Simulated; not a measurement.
# armchair GaN nanoribbon (N = 9, H edges): bands under strain, part 2 of 3

What gap, if any, does the armchair GaN nanoribbon (N = 9, H edges) have, and how does it change under strain?

DFT PBE, plane waves, PAW; relaxation of a wire's period (the session's first sound run).

So far. Step 2 (Relaxation of atoms and period): The cell's length comes to 5.569 Å with spin left out.

### Step 3. Bands of the perfect wire

This step: DFT PBE, plane waves, PAW; bands of a perfect wire.

At the relaxed period the bands are computed along the axis; those that cross an energy going forward count the channels that a perfect wire would open there.

The input, input.yaml:

```yaml
crystal:
  lattice:
    - [22.467, 0.0, 0.0]
    - [0.0, 7.0, 0.0]
    - [0.0, 0.0, 5.5687312568]
  atoms:
    - { symbol: Ga, position: [0.213007817, 0.5, 0.996093947] }
    - { symbol: Ga, position: [0.356946104, 0.5, 0.003396755] }
    - { symbol: Ga, position: [0.5, 0.5, 0.003117988] }
    - { symbol: Ga, position: [0.643053896, 0.5, 0.003396755] }
    - { symbol: Ga, position: [0.786992183, 0.5, 0.996093947] }
    - { symbol: "N", position: [0.217252975, 0.5, 0.324709534] }
    - { symbol: "N", position: [0.357297439, 0.5, 0.336326377] }
    - { symbol: "N", position: [0.5, 0.5, 0.336259633] }
    - { symbol: "N", position: [0.642702561, 0.5, 0.336326377] }
    - { symbol: "N", position: [0.782747025, 0.5, 0.324709534] }
    - { symbol: H, position: [0.17822329, 0.5, 0.417806224] }
    - { symbol: H, position: [0.82177671, 0.5, 0.417806224] }
    - { symbol: Ga, position: [0.286155986, 0.5, 0.504118168] }
    - { symbol: Ga, position: [0.428643065, 0.5, 0.503246188] }
    - { symbol: Ga, position: [0.571356935, 0.5, 0.503246188] }
    - { symbol: Ga, position: [0.713844014, 0.5, 0.504118168] }
    - { symbol: "N", position: [0.285294498, 0.5, 0.836738103] }
    - { symbol: "N", position: [0.428455849, 0.5, 0.836482591] }
    - { symbol: "N", position: [0.571544151, 0.5, 0.836482591] }
    - { symbol: "N", position: [0.714705502, 0.5, 0.836738103] }
    - { symbol: H, position: [0.152674746, 0.5, 0.858780687] }
    - { symbol: H, position: [0.847325254, 0.5, 0.858780687] }
kpoints:
  mp_grid: { grid: [1, 1, 15] }
  band_path: { path: ["Γ", Z], npoints: 90 }
scf:
  occupations: { method: fermi_dirac, width: 0.05 }
hamiltonian:
  xc: pbe
output:
  dos: { e_range: [-5, 4] }
  write_potential: true
  write_density: true
  volumetric_format: npy
```

On the command line:

```sh
> dft run input.yaml --threads 4 --pin off --max-ram 16384MiB --backend cpu --events-out ev --progress --plain --runs-dir out
```

Numbers of over 12 decimals in the logs are rounded to 6 here.

The program printed:

```text
[...]
Crystal: 22 atoms, lattice volume = 875.789 Å³
Basis set: ecut = 420 eV, 17075 PW (Γ)
Bands: 105, of which v1, the nominal top of the filled ones, is band 83 counted from 1 (82 counted from 0)
Symmetry: 4 space group operations
[...]
k-points: 8 of 15 (time reversal used)
[...]
SCF iter   1: F=—  HF=-37568.090361 eV  |F-HF|=—  |Δ(HF+E_count)|=         —  Δρ=2.19e-3  dr2=3.45e-2  ethr=1.77e-3  ⟨swp⟩=6.0  Hψ=3587  notcnv=0  defer=8
[...]
SCF iter   8: F=-37568.110890 eV  HF=-37568.110890 eV  |F-HF|=3.46e-8  |Δ(HF+E_count)|=   3.99e-7  Δρ=2.02e-6  dr2=3.27e-8  ethr=6.02e-11  ⟨swp⟩=11.8  Hψ=3530  notcnv=0
SCF 1 converged in 8 iterations: F = -37568.110890 eV  dr2 = 3.27e-8
[...]
NSCF: frozen V_eff on 91 k-points
WARN: The output density's exchange-correlation potential varies sharply where the density is thin. Do not read a vacuum level from v_tot or v_xc, or from such a field of the output density. On a cell that repeats whose density bears no net charge and no dipole along the vacuum's axis use v_es (v_loc + v_h of the components); under efield.dipole_correction with no amplitude use v_es + v_field, which holds any externa [...]
SCF converged after 8 iterations
Free energy (F): -37568.110890 eV
[...]
Internal energy: -37568.110890 eV  (E = F + TS)
E sigma→0 (E₀):  -37568.110890 eV
Fermi energy:    -0.562874 eV
[...]
--- Band table (eV; the first three rows and the last of 8) ---
  k-point 0: bands = [... 79 lower, -2.0581, -1.9337, -1.8538, -1.8079, 0.6323, 1.4321, 2.2892, 2.7019, ... 18 higher]
  k-point 1: bands = [... 79 lower, -2.0938, -1.9637, -1.8639, -1.8295, 0.6883, 1.4532, 2.2900, 2.7000, ... 18 higher]
  k-point 2: bands = [... 79 lower, -2.1896, -2.0513, -1.8924, -1.8922, 0.8415, 1.5189, 2.2957, 2.6931, ... 18 higher]
  k-point 7: bands = [... 79 lower, -2.6036, -2.3724, -2.2515, -2.1406, 2.1713, 2.4443, 2.4891, 2.5977, ... 18 higher]
```

It took 3 min on 4 threads of Arm Neoverse V2, shared host; peak memory 4.7 GiB; 12 min of CPU time.

This step gave:

```yaml
band_gap: 2.440 eV
```

Electronic bands along the path, in eV, zero at the Fermi level; v1 is the highest filled band, c1 the lowest empty one:

```
  point     v4     v3     v2     v1    c1    c2    c3    c4
      Γ  -1.50  -1.37  -1.29  -1.25  1.20  2.00  2.85  3.26
halfway  -1.75  -1.62  -1.52  -1.42  1.81  2.32  2.91  3.23
      Z  -2.10  -1.78  -1.71  -1.58  2.86  2.89  3.11  3.16
```

The gap is 2.44 eV, with spin left out.

The path shows a direct gap of 2.44 eV (valence top at Γ, conduction bottom at Γ).

### Step 4. Strain along the wire, period over the relaxed period 0.96, k-mesh 1×1×12

This step: DFT PBE, plane waves, PAW; relaxation at a fixed period.

The period is set to 0.96 times the relaxed one and the atoms relax within it: strain changes bond lengths and angles, which shifts the bands against each other. Against the first PBE run of this kind, the mesh along the wire has 12 points against 15.

The cell differs from the one that the last finished run ended in (c 5.569 → 5.346 Å).

input.yaml, as its differences from that of step 3:

```diff
@@ -4,3 +4,3 @@
     - [0.0, 7.0, 0.0]
-    - [0.0, 0.0, 5.5687312568]
+    - [0.0, 0.0, 5.3459820065]
   atoms:
@@ -29,3 +29,3 @@
 kpoints:
-  mp_grid: { grid: [1, 1, 15] }
+  mp_grid: { grid: [1, 1, 12] }
   band_path: { path: ["Γ", Z], npoints: 90 }
@@ -35,6 +35,6 @@
   xc: pbe
+relax:
+  max_steps: 40
+  f_tol: 0.02
 output:
-  dos: { e_range: [-5, 4] }
-  write_potential: true
-  write_density: true
-  volumetric_format: npy
+  stress: true
```

The program printed:

```text
Warning: output.stress: scf.convergence.dr2_threshold = 1e-7 eV (the SCF's general default) is looser than the 2.2e-9 eV advised for a printed stress (1e-10 eV for each atom of the cell: 22). What an SCF threshold leaves in a stress goes as its square root, and in the free energy as the threshold itself, and one threshold admits the most on a small cell: [figures from the program's tests cut] Every solve of this run  [...]
[...]
Crystal: 22 atoms, lattice volume = 840.757 Å³
Basis set: ecut = 420 eV, 16449 PW (Γ), exchange–correlation on 320×96×72 points (8 copies of the dense FFT grid, shifted against one another)
Bands: 105, of which v1, the nominal top of the filled ones, is band 83 counted from 1 (82 counted from 0)
Symmetry: 4 space group operations
[...]
k-points: 7 of 12 (time reversal used)
[...]
SCF iter   1: F=—  HF=-37567.365013 eV  |F-HF|=—  |Δ(HF+E_count)|=         —  Δρ=2.20e-3  dr2=3.19e-2  ethr=1.77e-3  ⟨swp⟩=6.1  Hψ=3173  notcnv=0  defer=17
[...]
SCF iter   6: F=-37567.390852 eV  HF=-37567.390850 eV  |F-HF|=2.39e-6  |Δ(HF+E_count)|=   7.38e-6  Δρ=2.19e-5  dr2=4.10e-6  ethr=6.02e-9  ⟨swp⟩=5.0  Hψ=2593  notcnv=0
SCF 1 converged in 6 iterations: F = -37567.390852 eV  dr2 = 4.10e-6
[...]
relax step   1: F+E_penalty+E_count = -37567.39085214 eV  Δ(F+E_penalty+E_count) = +0.000e0 eV  max|allowed force component| = 1.299e0 eV/Å  Δτ_max = 0.0000 Å  (6 SCF iters, dr2 threshold 1.00e-5 eV, accepted)
[...]
SCF iter   6: F=-37567.630370 eV  HF=-37567.630375 eV  |F-HF|=5.28e-6  |Δ(HF+E_count)|=   3.54e-6  Δρ=3.80e-5  dr2=1.18e-5  ethr=5.50e-8  ⟨swp⟩=5.0  Hψ=2195  notcnv=0
SCF 2 converged in 6 iterations: F = -37567.630370 eV  dr2 = 1.18e-5
relax step   2: F+E_penalty+E_count = -37567.63036965 eV  Δ(F+E_penalty+E_count) = -2.395e-1 eV  max|allowed force component| = 6.418e-1 eV/Å  Δτ_max = 0.0869 Å  (6 SCF iters, dr2 threshold 1.00e-4 eV, accepted)
SCF iter   1: F=—  HF=-37567.777983 eV  |F-HF|=—  |Δ(HF+E_count)|=         —  Δρ=5.45e-3  dr2=1.58e-1  ethr=9.93e-4  ⟨swp⟩=4.1  Hψ=1774  notcnv=0  defer=92
[...]
SCF iter   6: F=-37567.734385 eV  HF=-37567.734391 eV  |F-HF|=6.39e-6  |Δ(HF+E_count)|=   6.02e-6  Δρ=3.59e-5  dr2=1.09e-5  ethr=1.55e-8  ⟨swp⟩=5.0  Hψ=2614  notcnv=0
SCF 3 converged in 6 iterations: F = -37567.734385 eV  dr2 = 1.09e-5
relax step   3: F+E_penalty+E_count = -37567.73438488 eV  Δ(F+E_penalty+E_count) = -1.040e-1 eV  max|allowed force component| = 1.366e-1 eV/Å  Δτ_max = 0.0662 Å  (6 SCF iters, dr2 threshold 2.57e-5 eV, accepted)
[...]
relax step   4: F+E_penalty+E_count = -37567.73480114 eV  Δ(F+E_penalty+E_count) = -4.163e-4 eV  max|allowed force component| = 1.015e-1 eV/Å  Δτ_max = 0.0218 Å  (6 SCF iters, dr2 threshold 1.17e-6 eV, accepted)
[...]
relax step   5: F+E_penalty+E_count = -37567.73629215 eV  Δ(F+E_penalty+E_count) = -1.491e-3 eV  max|allowed force component| = 1.725e-2 eV/Å  Δτ_max = 0.0150 Å  (6 SCF iters, dr2 threshold 6.44e-7 eV, accepted)
[...]
SCF iter   2: F=-37567.736292 eV  HF=-37567.736292 eV  |F-HF|=4.71e-9  |Δ(HF+E_count)|=   4.06e-5  Δρ=1.89e-6  dr2=2.49e-8  ethr=5.02e-11  ⟨swp⟩=4.6  Hψ=2544  notcnv=0
SCF 6 converged in 2 iterations: F = -37567.736292 eV  dr2 = 2.49e-8
relax step   6: F+E_penalty+E_count = -37567.73629217 eV  Δ(F+E_penalty+E_count) = -2.082e-8 eV  max|allowed force component| = 1.720e-2 eV/Å  Δτ_max = 0.0000 Å  (2 SCF iters, accepted)
[...]
the band table was solved once a step of the walk had ended and its energy, with any forces and stress, was formed, with the checks that follow a solve (3873 applications of the Hamiltonian). They found nothing against the state; the energy, forces and stress were not computed again (output.eigenvalues in the input reference)
[...]
SCF converged after 2 iterations
Free energy (F): -37567.736292 eV
[...]
Internal energy: -37567.736292 eV  (E = F + TS)
E sigma→0 (E₀):  -37567.736292 eV
Fermi energy:    -0.335994 eV
[...]
--- Forces (eV/Å), atoms counted from 1 ---
  atom   1  Ga    -0.00583657     0.00000000    -0.00395837
  atom   2  Ga    -0.00012549     0.00000000     0.00202504
  atom   3  Ga     0.00000000     0.00000000    -0.00025292
  atom   4  Ga     0.00012549     0.00000000     0.00202504
  atom   5  Ga     0.00583657     0.00000000    -0.00395837
  atom   6  N      0.00866771     0.00000000    -0.01719813
  atom   7  N     -0.00151171     0.00000000    -0.00117901
  atom   8  N      0.00000000     0.00000000    -0.00116301
  atom   9  N      0.00151171     0.00000000    -0.00117901
  atom  10  N     -0.00866771     0.00000000    -0.01719813
  atom  11  H     -0.00424791     0.00000000     0.00502845
  atom  12  H      0.00424791     0.00000000     0.00502845
  atom  13  Ga     0.00054025     0.00000000     0.00779125
  atom  14  Ga     0.00179223     0.00000000     0.00044159
  atom  15  Ga    -0.00179223     0.00000000     0.00044159
  atom  16  Ga    -0.00054025     0.00000000     0.00779125
  atom  17  N      0.00402385     0.00000000     0.00864118
  atom  18  N     -0.00023615     0.00000000    -0.00044967
  atom  19  N      0.00023615     0.00000000    -0.00044967
  atom  20  N     -0.00402385     0.00000000     0.00864118
  atom  21  H     -0.00505168     0.00000000    -0.00039749
  atom  22  H      0.00505168     0.00000000    -0.00039749
  max |Σ_I F_I| component: 7.38e-5 eV/Å
--- Stress (GPa, compression-positive) ---
        0.012795       0.000000       0.000000
        0.000000       0.248616       0.000000
        0.000000       0.000000       3.408792
  P = ⅓ Tr σ = 1.2234 GPa (12.234 kbar)
--- Band table (eV; the first three rows and the last of 7) ---
  k-point 0: bands = [... 79 lower, -1.7714, -1.7374, -1.7003, -1.6226, 0.9127, 1.6918, 2.5177, 2.8652, ... 18 higher]
  k-point 1: bands = [... 79 lower, -1.8695, -1.7706, -1.7308, -1.6572, 0.9930, 1.7221, 2.5236, 2.8820, ... 18 higher]
  k-point 2: bands = [... 79 lower, -2.0479, -1.9063, -1.7784, -1.7573, 1.2055, 1.8195, 2.5464, 2.8453, ... 18 higher]
  k-point 6: bands = [... 79 lower, -2.5286, -2.2307, -2.1553, -2.0310, 2.4932, 2.5248, 2.6777, 2.7380, ... 18 higher]
--- Relaxed structure (6 steps of the walk, 6 accepted, 0 SCFs on fresh bases) ---
  F+E_penalty+E_count = -37567.73629217 eV   max|allowed force component| = 1.720e-2 eV/Å
  atoms:
    - { symbol: Ga, position: [0.206910, 0.5, 0.990892] }
    - { symbol: Ga, position: [0.354092, 0.5, -0.00150491] }
    - { symbol: Ga, position: [0.5, 0.5, -0.00143337] }
    - { symbol: Ga, position: [0.645908, 0.5, -0.00150491] }
    - { symbol: Ga, position: [0.793090, 0.5, 0.990892] }
    - { symbol: N, position: [0.211092, 0.5, 0.330433] }
    - { symbol: N, position: [0.354620, 0.5, 0.340707] }
    - { symbol: N, position: [0.5, 0.5, 0.340812] }
    - { symbol: N, position: [0.645380, 0.5, 0.340707] }
    - { symbol: N, position: [0.788908, 0.5, 0.330433] }
    - { symbol: H, position: [0.173392, 0.5, 0.435742] }
    - { symbol: H, position: [0.826608, 0.5, 0.435742] }
    - { symbol: Ga, position: [0.282141, 0.5, 0.499382] }
    - { symbol: Ga, position: [0.427298, 0.5, 0.498817] }
    - { symbol: Ga, position: [0.572702, 0.5, 0.498817] }
    - { symbol: Ga, position: [0.717859, 0.5, 0.499382] }
    - { symbol: N, position: [0.280948, 0.5, 0.841982] }
    - { symbol: N, position: [0.427064, 0.5, 0.841124] }
    - { symbol: N, position: [0.572936, 0.5, 0.841124] }
    - { symbol: N, position: [0.719052, 0.5, 0.841982] }
    - { symbol: H, position: [0.147853, 0.5, 0.840124] }
    - { symbol: H, position: [0.852147, 0.5, 0.840124] }
```

The job ended after 3.5 min (4 threads; peak memory 4.6 GiB).

The steps of the relaxation:

```
step  energy less that of the first step (eV)  largest force component (eV/Å)
   1                                   0.0000                          1.2990
   2                                  -0.2395                          0.6418
   3                                  -0.3435                          0.1366
   4                                  -0.3439                          0.1015
   5                                  -0.3454                          0.0173
   6                                  -0.3454                          0.0172
```

The run keeps the 4 symmetry operations that it works with, so distortions that break them were not tested.

The atoms that moved most (Å):

```
atom      dx     dy      dz  length
 H21  -0.108  0.000  -0.100   0.147
 H22   0.108  0.000  -0.100   0.147
 H12   0.109  0.000   0.096   0.145
 H11  -0.109  0.000   0.096   0.145
  N6  -0.138  0.000   0.031   0.142
 N10   0.138  0.000   0.031   0.142
 Ga5   0.137  0.000  -0.028   0.140
 Ga1  -0.137  0.000  -0.028   0.140
```

Final coordinates:

```xyz
22
Lattice="22.4670 0.0000 0.0000 0.0000 7.0000 0.0000 0.0000 0.0000 5.3460" Properties=species:S:1:pos:R:3
Ga    4.6487    3.5000    5.2973
Ga    7.9554    3.5000   -0.0080
Ga   11.2335    3.5000   -0.0077
Ga   14.5116    3.5000   -0.0080
Ga   17.8183    3.5000    5.2973
N     4.7426    3.5000    1.7665
N     7.9673    3.5000    1.8214
N    11.2335    3.5000    1.8220
N    14.4997    3.5000    1.8214
N    17.7244    3.5000    1.7665
H     3.8956    3.5000    2.3295
H    18.5714    3.5000    2.3295
Ga    6.3389    3.5000    2.6697
Ga    9.6001    3.5000    2.6667
Ga   12.8669    3.5000    2.6667
Ga   16.1281    3.5000    2.6697
N     6.3121    3.5000    4.5012
N     9.5948    3.5000    4.4966
N    12.8722    3.5000    4.4966
N    16.1549    3.5000    4.5012
H     3.3218    3.5000    4.4913
H    19.1452    3.5000    4.4913
```

This step gave:

```
band gap : 2.535 eV
```

Electronic bands along the path, in eV, zero at the Fermi level; v1 is the highest filled band, c1 the lowest empty one:

```
  point     v4     v3     v2     v1    c1    c2    c3    c4
      Γ  -1.44  -1.40  -1.36  -1.29  1.25  2.03  2.85  3.20
halfway  -1.78  -1.75  -1.57  -1.51  1.83  2.33  2.94  3.14
      Z  -2.19  -1.89  -1.82  -1.70  2.83  2.86  3.01  3.07
```

The gap is 2.54 eV, against 2.44 eV under PBE at the relaxed period.

### Step 5. At a strained period, period over the relaxed period 0.98, k-mesh 1×1×11

The period is set to 0.98 times the relaxed one and the atoms relax within it: strain changes bond lengths and angles, which shifts the bands against each other. Against the first PBE run of this kind, the mesh along the wire has 11 points against 15.

The cell differs from the one that the last finished run ended in (c 5.346 → 5.457 Å).

input.yaml, as its differences from that of step 4:

```diff
@@ -4,3 +4,3 @@
     - [0.0, 7.0, 0.0]
-    - [0.0, 0.0, 5.3459820065]
+    - [0.0, 0.0, 5.4573566316]
   atoms:
@@ -29,3 +29,3 @@
 kpoints:
-  mp_grid: { grid: [1, 1, 12] }
+  mp_grid: { grid: [1, 1, 11] }
   band_path: { path: ["Γ", Z], npoints: 90 }
```

The program printed:

```text
[...]
Crystal: 22 atoms, lattice volume = 858.273 Å³
Basis set: ecut = 420 eV, 16783 PW (Γ), exchange–correlation on 320×96×80 points (8 copies of the dense FFT grid, shifted against one another)
Bands: 105, of which v1, the nominal top of the filled ones, is band 83 counted from 1 (82 counted from 0)
Symmetry: 4 space group operations
[...]
- { symbol: Ga, position: [0.572002, 0.500000, 0.501265] }
    - { symbol: Ga, position: [0.715773, 0.500000, 0.501960] }
    - { symbol: N, position: [0.283214, 0.500000, 0.839277] }
    - { symbol: N, position: [0.427791, 0.500000, 0.838709] }
    - { symbol: N, position: [0.572209, 0.500000, 0.838709] }
    - { symbol: N, position: [0.716786, 0.500000, 0.839277] }
    - { symbol: H, position: [0.150395, 0.500000, 0.849251] }
    - { symbol: H, position: [0.849605, 0.500000, 0.849251] }
[key lines of the parts left out:]
SCF converged after 6 iterations
Free energy (F): -37568.016891 eV
Fermi energy:    -0.447980 eV
P = ⅓ Tr σ = 0.6556 GPa (6.556 kbar)
```

Elapsed: 3.3 min, on 4 threads; peak memory 4.8 GiB; 13 min of CPU time.

Step by step:

```
step  energy less that of the first step (eV)  largest force component (eV/Å)
   1                                   0.0000                          0.5705
   2                                  -0.0536                          0.2859
   3                                  -0.0755                          0.0582
   4                                  -0.0756                          0.0392
   5                                  -0.0758                          0.0089
```

Forces are held to the 4 operations that the run works with; a distortion that breaks them can't arise in this run.

The atoms that moved most (Å):

```
atom      dx     dy      dz  length
 H21  -0.051  0.000  -0.052   0.073
 H22   0.051  0.000  -0.052   0.073
 H12   0.053  0.000   0.047   0.071
 H11  -0.053  0.000   0.047   0.071
  N6  -0.067  0.000   0.015   0.069
 N10   0.067  0.000   0.015   0.069
 Ga5   0.067  0.000  -0.014   0.068
 Ga1  -0.067  0.000  -0.014   0.068
```

The relaxed structure:

```cif
data_structure
_symmetry_space_group_name_H-M 'P 1'
_symmetry_Int_Tables_number 1
_cell_length_a 22.4670
_cell_length_b 7.0000
_cell_length_c 5.4574
_cell_angle_alpha 90.000
_cell_angle_beta 90.000
_cell_angle_gamma 90.000
_cell_volume 858.27
loop_
_atom_site_label
_atom_site_type_symbol
_atom_site_fract_x
_atom_site_fract_y
_atom_site_fract_z
_atom_site_occupancy
Ga1 Ga 0.21004 0.50000 0.99357 1
Ga2 Ga 0.35558 0.50000 0.00119 1
Ga3 Ga 0.50000 0.50000 0.00109 1
Ga4 Ga 0.64442 0.50000 0.00119 1
Ga5 Ga 0.78996 0.50000 0.99357 1
N6 N 0.21425 0.50000 0.32754 1
N7 N 0.35601 0.50000 0.33843 1
N8 N 0.50000 0.50000 0.33845 1
N9 N 0.64399 0.50000 0.33843 1
N10 N 0.78575 0.50000 0.32754 1
H11 H 0.17584 0.50000 0.42643 1
H12 H 0.82416 0.50000 0.42643 1
Ga13 Ga 0.28423 0.50000 0.50196 1
Ga14 Ga 0.42800 0.50000 0.50126 1
Ga15 Ga 0.57200 0.50000 0.50126 1
Ga16 Ga 0.71577 0.50000 0.50196 1
N17 N 0.28321 0.50000 0.83928 1
N18 N 0.42779 0.50000 0.83871 1
N19 N 0.57221 0.50000 0.83871 1
N20 N 0.71679 0.50000 0.83928 1
H21 H 0.15039 0.50000 0.84925 1
H22 H 0.84961 0.50000 0.84925 1
```

The gap is 2.50 eV, against 2.44 eV under PBE at the relaxed period.

[end of part 2 of 3]

[Logs are printed without paths, hosts, clocks, repeated set-up lines and the standing remarks that a program may print on its own settings, such as how far it seeks lower states.]

[Hosts, paths, dates, database ids (printed as entryN), source tags and the programs' standing remarks are cut or masked in the printed files.]
